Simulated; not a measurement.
A crystal relaxed with r2SCAN in a plane-wave code has space group I-42d (No. 122) and a = 5.419 Å, c = 7.157 Å.

```csv
atom,site,x,y,z
Ca,4a,0.0000,0.0000,0.0000
N,8d,0.3295,0.2500,0.1250
Xx,4b,0.0000,0.0000,0.5000
```

The r2SCAN gap is direct at Γ: 3.35 eV. HSE06 gives a direct gap of 4.03 eV at Γ. PBE gives a direct gap of 2.83 eV at Γ. Meshes: r2SCAN 6×6×6, HSE06 4×4×4, PBE 6×6×6. r2SCAN's ε∞ is 5.3 along x and y, 5.0 along z.

**Question.** Which element is Xx?
A. Sn
B. C
C. Ge
D. Si

**Answer.** C. Xx is Ge: an ordered 8-atom cell of CaGeN2 on the zincblende lattice (I-42d). Around Ca lie 4 N at 2.41 Å; around N lie 2 Ge at 1.87 Å and 2 Ca at 2.41 Å; around Ge lie 4 N at 1.87 Å.

Values at 0 K without nuclear motion; spin polarisation is off, and the phase may be a hypothetical one.

The runs are scalar-relativistic, without spin-orbit coupling.

The meshes of the hybrids are coarse, so their gaps aren't converged to the digits shown.

For a response run the program warns that the ground state's bands aren't all converged, so ε∞ carries an extra error.
